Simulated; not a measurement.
All numbers below come from DFT PBE, scalar-relativistic, plane waves, PAW. Settings: cutoff 420 eV, Γ-centred meshes spaced at most about 0.3 Å⁻¹, and about 0.25 Å⁻¹ or finer for metals (2π included), Gaussian smearing. No spin polarisation.

Each guess is relaxed in cell and atoms at zero pressure, on a coarse mesh first where it starts far from rest and then on a converged one. The steps can't lower the symmetry of the start, but it can rise. Energies are static (0 K, no zero-point motion).

Two unrelaxed guesses for Mo2W3:

A.

```
Mo W
1.0
     2.31708    1.33777    4.72973
    -2.31708    1.33777    4.72973
     0.00000   -2.67554    4.72973
Mo W
2 3
Direct
  0.80000 0.80000 0.80000
  0.20000 0.20000 0.20000
  0.40000 0.40000 0.40000
  0.00000 0.00000 0.00000
  0.60000 0.60000 0.60000
```

B.

```
Mo W
1.0
    -1.45967    1.45967   10.32144
     1.45967   -1.45967   10.32144
     1.45967    1.45967  -10.32144
Mo W
2 3
Direct
  0.80000 0.80000 0.00000
  0.20000 0.20000 0.00000
  0.40000 0.40000 0.00000
  0.00000 0.00000 0.00000
  0.60000 0.60000 0.00000
```

Question: Do they relax into the same structure? If not, which is lower?

Answer: No. A ends lower, by 0.37 eV/atom. A: R-3m at 17.6 Å³/atom → R-3m at 16.0 Å³/atom; B: I4/mmm at 17.6 Å³/atom → I4/mmm at 16.4 Å³/atom. Counting all near atoms (those within 1.25 times the shortest distance at each site; a plus sign parts nearer from farther groups), the end of A has Mo 8+6, W 8+6 and the end of B has Mo 4+8, W 4+8. End of A. Conventional cell: a = 4.490 Å, c = 13.747 Å. Mo is surrounded by 5 W at 2.75 Å, 3 Mo at 2.75 Å and 6 W at 3.17–3.18 Å; W on a site of symmetry 3m has 4 W at 2.75 Å, 4 Mo at 2.75 Å, 3 Mo at 3.17 Å and 3 W at 3.17 Å; W on a site of symmetry -3m is surrounded by 2 Mo at 2.75 Å, 6 W at 2.75 Å and 6 Mo at 3.18 Å. End of B. Conventional cell: a = 2.668 Å, c = 22.982 Å. Mo is surrounded by 4 Mo at 2.67 Å, 4 W at 2.97 Å and 4 Mo at 2.98 Å; W on a site of symmetry 4mm is surrounded by 4 W at 2.67 Å, 4 Mo at 2.97 Å and 4 W at 2.97 Å; around W on a site of symmetry 4/mmm lie 4 W at 2.67 Å and 8 W at 2.97 Å.

Ends held by symmetry can be saddle points. Neither end is the lowest form computed: that has Mo and W ordered on bcc sites, space group P4/m (No. 83) and lies 4 meV/atom below the better end. Spin–orbit coupling, which can matter for W, is left out. Some structure types and database cells were kept out of the candidates from the start, so a known form may be missing.
